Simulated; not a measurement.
Input

```yaml
crystal:
  lattice:
    - [2.3558637677, 0.0, 0.0]
    - [-1.1779318838, 2.0402378706, 0.0]
    - [0.0, 0.0, 7.7262594756]
  atoms:
    - { symbol: Ni, position: [0.0, 1.0, 1.0], spin: 0.804 }
    - { symbol: Ni, position: [0.0, 0.0, 0.5], spin: 0.804 }
    - { symbol: Ni, position: [0.3333333333, 0.6666666667, 0.25], spin: 0.777 }
    - { symbol: Ni, position: [0.6666666667, 0.3333333333, 0.75], spin: 0.777 }
hamiltonian:
  xc: r2scan
  pseudopotentials:
    kind: paw
    paw:
      Ni: "pseudopotentials/Ni.paw"
basis:
  ecutwfc: 500
  fft_grid_basis: typed
kpoints:
  mp_grid: { grid: [16, 16, 5], shift: [0, 0, 0] }
magnetization:
  spin_polarized: true
scf:
  occupations: { method: fermi_dirac, width: 0.05 }
  lower_state_search: "off"
output:
  stress: true
```

and its output:

```
Engine: dft, x86_64-unknown-linux-gnu
Pseudopotentials: kind: paw
Pseudopotential: Ni, paw, valence charge 18, recommended cutoff 500 eV (meta_gga) 
Functional definition: r2SCAN
  parameter k0 = 0.174
  parameter k1 = 0.065
  parameter a1 = 4.9479
  exchange = r2scan_x(k0 = k0, k1 = k1, a1 = a1)
  correlation = r2scan_c
Crystal: 4 atoms, lattice volume = 37.136 Å³
Basis set: ecut = 500 eV, 959 PW (Γ), exchange–correlation on 72×72×240 points (64 copies of the dense FFT grid, shifted against one another)
Bands: 46, of which v1, the nominal top of the filled ones, is band 36 counted from 1 (35 counted from 0)
Symmetry: 24 space group operations
Space group: P63/mmc (ITA 194), of the structure as read, at distance tolerance 3.3e-5 Å
Magnetic group: BNS 194.263 (UNI 1493), of the structure as read, at distance tolerance 3.3e-5 Å
k-points: 90 of 1280
Non-local potential: Ni, projectors of the file, l = 0: 3, l = 1: 2, l = 2: 3, l = 3: 1
PAW form: soft (Blöchl's): semilocal exchange-correlation on the pseudo side does not see the compensation charge
PAW frozen core: Ni, regenerated for the run's functional (the file was generated under x = pbe(κ = 0.804, μ = 0.2195149727645171), c = pbe(β = 0.06672455060314922))
PAW one-centre angular grid: Ni, 590 points (default); XC on 160 Gauss nodes
Initial density: superposition of atomic densities (chi_scale 0.1, normalization cell)
Starting moments: Σ|m| = 3.162 μB on 4 of 4 sites
Initial wavefunctions: pseudopotential atomic-orbital guess
Functional: x = r2scan, c = r2scan; τ floored in thin density (d = 2e-4 eV/Å³)
iter 1 solved again at ethr=6.95e-5 eV; its pass at ethr=3.10e-3 eV (dr2=5.01e-2 eV) is discarded
SCF iter   1: F=-23380.479496 eV  HF=-23379.901237 eV  |F-HF|=5.78e-1  |Δ(HF+E_count)|=         —  Δρ=1.70e-2 (↑1.70e-2 ↓1.51e-2)  dr2=4.92e-2  dr2_τ=4.19e-2  dr2_m=4.19e-2  M=2.625 μB ∫|m|=2.765 μB  β_m=0.30  ethr=6.95e-5  ⟨swp⟩=2.1  Hψ=46627  notcnv=0
SCF iter   2: F=-23380.509818 eV  HF=-23380.365370 eV  |F-HF|=1.44e-1  |Δ(HF+E_count)|=   4.64e-1  Δρ=1.72e-2 (↑1.72e-2 ↓1.49e-2)  dr2=9.88e-2  dr2_τ=6.61e-4  dr2_m=2.61e-2  M=2.556 μB ∫|m|=2.763 μB  β_m=0.30  ethr=6.83e-5  ⟨swp⟩=3.0  Hψ=18281  notcnv=0  κ⁻¹=1.0e0(r=1)
SCF iter   3: F=-23380.497901 eV  HF=-23380.368761 eV  |F-HF|=1.29e-1  |Δ(HF+E_count)|=   3.39e-3  Δρ=1.92e-2 (↑1.92e-2 ↓1.60e-2)  dr2=1.34e-1  dr2_τ=9.74e-4  dr2_m=2.08e-2  M=2.551 μB ∫|m|=2.815 μB  β_m=0.30  ethr=6.83e-5  ⟨swp⟩=2.9  Hψ=13354  notcnv=0  defer=196  κ⁻¹=2.5e-1(r=2)
SCF iter   4: F=-23380.428405 eV  HF=-23380.429183 eV  |F-HF|=7.77e-4  |Δ(HF+E_count)|=   6.04e-2  Δρ=1.98e-2 (↑1.80e-2 ↓1.98e-2)  dr2=2.11e-1  dr2_τ=1.04e-3  dr2_m=2.40e-2  M=2.547 μB ∫|m|=2.856 μB  β_m=0.30  ethr=6.83e-5  ⟨swp⟩=2.0  Hψ=10166  notcnv=0  defer=214  κ⁻¹=1.6e-2(r=3)
...
SCF iter  18: F=-23380.591445 eV  HF=-23380.590486 eV  |F-HF|=9.59e-4  |Δ(HF+E_count)|=   7.91e-4  Δρ=6.66e-4 (↑4.31e-4 ↓6.66e-4)  dr2=6.74e-5  dr2_τ=8.10e-7  dr2_m=4.01e-5  M=2.645 μB ∫|m|=3.184 μB  β_m=1.20  ethr=8.91e-8  ⟨swp⟩=2.0  Hψ=13856  notcnv=0  defer=471  κ⁻¹=2.6e-4(r=3)
SCF iter  19: F=-23380.591745 eV  HF=-23380.591476 eV  |F-HF|=2.69e-4  |Δ(HF+E_count)|=   9.90e-4  Δρ=3.01e-4 (↑1.77e-4 ↓3.01e-4)  dr2=1.82e-5  dr2_τ=1.33e-7  dr2_m=9.95e-6  M=2.666 μB ∫|m|=3.211 μB  β_m=1.20  ethr=8.91e-8  ⟨swp⟩=2.2  Hψ=14391  notcnv=0  defer=471  κ⁻¹=6.2e-5(r=4)
SCF iter  20: F=-23380.591829 eV  HF=-23380.591742 eV  |F-HF|=8.70e-5  |Δ(HF+E_count)|=   2.66e-4  Δρ=1.66e-4 (↑9.41e-5 ↓1.66e-4)  dr2=2.28e-6  dr2_τ=2.24e-8  dr2_m=4.16e-6  M=2.677 μB ∫|m|=3.225 μB  β_m=1.20  ethr=2.53e-8  ⟨swp⟩=2.2  Hψ=14549  notcnv=0  defer=471  κ⁻¹=3.1e-5(r=5)
SCF iter  21: F=-23380.591853 eV  HF=-23380.591822 eV  |F-HF|=3.09e-5  |Δ(HF+E_count)|=   7.99e-5  Δρ=1.05e-4 (↑5.25e-5 ↓1.05e-4)  dr2=1.15e-6  dr2_τ=1.08e-8  dr2_m=1.37e-6  M=2.683 μB ∫|m|=3.233 μB  β_m=1.20  ethr=3.16e-9  ⟨swp⟩=2.5  Hψ=15273  notcnv=0  defer=471  κ⁻¹=1.8e-6(r=6)
SCF iter  22: F=-23380.591862 eV  HF=-23380.591854 eV  |F-HF|=8.74e-6  |Δ(HF+E_count)|=   3.12e-5  Δρ=5.88e-5 (↑3.32e-5 ↓5.88e-5)  dr2=3.67e-7  dr2_τ=5.68e-9  dr2_m=3.02e-7  M=2.687 μB ∫|m|=3.238 μB  β_m=1.20  ethr=1.59e-9  ⟨swp⟩=2.2  Hψ=14838  notcnv=0  defer=471  κ⁻¹=6.7e-7(r=7)
SCF iter  23: F=-23380.591866 eV  HF=-23380.591865 eV  |F-HF|=5.82e-7  |Δ(HF+E_count)|=   1.16e-5  Δρ=2.12e-5 (↑1.50e-5 ↓2.12e-5)  dr2=6.38e-8  dr2_τ=1.25e-9  dr2_m=8.95e-9  M=2.691 μB ∫|m|=3.243 μB  β_m=1.20  ethr=1.39e-10  ⟨swp⟩=4.3  Hψ=46192  notcnv=0  κ⁻¹=1.5e-7(r=8)
SCF iter  24: F=-23380.591866 eV  HF=-23380.591866 eV  |F-HF|=3.67e-7  |Δ(HF+E_count)|=   4.73e-7  Δρ=1.43e-5 (↑8.69e-6 ↓1.43e-5)  dr2=2.36e-8  dr2_τ=4.33e-10  dr2_m=1.44e-8  M=2.692 μB ∫|m|=3.244 μB  β_m=1.20  ethr=8.86e-11  ⟨swp⟩=5.1  Hψ=31988  notcnv=0  κ⁻¹=2.2e-7(r=8)
SCF iter  25: F=-23380.591866 eV  HF=-23380.591865 eV  |F-HF|=5.54e-7  |Δ(HF+E_count)|=   1.58e-7  Δρ=1.47e-5 (↑6.14e-6 ↓1.47e-5)  dr2=2.26e-8  dr2_τ=1.22e-10  dr2_m=3.25e-8  M=2.692 μB ∫|m|=3.244 μB  β_m=1.20  ethr=3.27e-11  ⟨swp⟩=4.9  Hψ=31011  notcnv=0  κ⁻¹=1.9e-5(r=8)
SCF iter  26: F=-23380.591866 eV  HF=-23380.591866 eV  |F-HF|=5.02e-8  |Δ(HF+E_count)|=   6.53e-7  Δρ=5.22e-6 (↑2.00e-6 ↓5.22e-6)  dr2=4.01e-9  dr2_τ=2.36e-11  dr2_m=2.37e-9  M=2.691 μB ∫|m|=3.243 μB  ethr=3.14e-11  ⟨swp⟩=5.1  Hψ=32481  notcnv=0
SCF 1 converged in 26 iterations: F = -23380.591866 eV  dr2 = 4.01e-9
this state was not tested for a lower state beside it, because the mixer in use, unlike msr1, does not test its closes by its own steps (another_mixer; see scf.mixing.algorithm and scf.lower_state_search)
SCF converged after 26 iterations
Magnetization: 2.6909 μB (37.3454 up, 34.6546 down)
Absolute magnetization: 3.2463 μB (∫|ρ↑−ρ↓|, with the PAW one-centre terms)
Spin contamination: 0.0578 ħ² per cell (⟨S²⟩ above its minimum at these occupations)
Per-site moments (μB) at R_I (Å): [(0.7283378124404225, 0.9717938041563586), (0.7283378124404223, 0.9717938041563586), (0.7320605703880041, 0.9717938041563586), (0.7320605703880042, 0.9717938041563586)]
Free energy (F): -23380.591866 eV
Harris-Foulkes:  -23380.591866 eV  (|F-HF|=5.02e-8)
Internal energy: -23380.548375 eV  (E = F + TS)
E sigma→0 (E₀):  -23380.570120 eV
Entropy (-TS):   -0.043491 eV (-10.873 meV/atom)
Fermi energy:    21.993217 eV
--- Per-component energies (eV) ---
  E_band       = -987.561387
  E_kinetic    = 1141.209656
  E_local      = -12713.427661  (includes V_loc(G=0)·N_el)
  E_nonlocal   = 2558.764492
  E_hartree    = 5351.098912
  E_xc         = -321.342395
  E_vxc        = -477.476399  (∫ρ·V_xc dr)
  E_paw        = -6573.022214  (= ΣΔE_a)
  E_vpaw       = -2234.365795  (= ΣTr[D̂ρ^β])
  E_aug_tail   = 0.000969  (compensation charges beyond the density's cutoff)
  E_vtau       = 35.543346  (kinetic-family band-sum trace: ∫τ·v_τ [+ j·A + Jᵃ·Aᵃ] dr)
  E_ewald      = -12822.629859
  E_core_change = -1.200274  (= ΣΔE_core)
  E_smearing   = -0.043491  (= −TS)
  E_closure    = 0.000000  (closes the sum)
  Σ components = -23380.591866   (vs F -23380.591866, Δ=0.00e0)
--- Stress (GPa, compression-positive) ---
       37.325590      -0.000000       0.000000
       -0.000000      37.325590      -0.000000
        0.000000      -0.000000      37.304305
  P = ⅓ Tr σ = 37.3185 GPa (373.185 kbar)
```

Command:

```sh
dft run input.yaml --threads 1 --pin off --max-ram 3584MiB --backend cpu --events-out ev --progress --plain --runs-dir out
```

On 1 thread of Intel(R) Xeon(R) Platinum 8259CL CPU @ 2.50GHz (Skylake/Cascade Lake) (shared host) this took about 100 s of wall time and 100 s of CPU time.
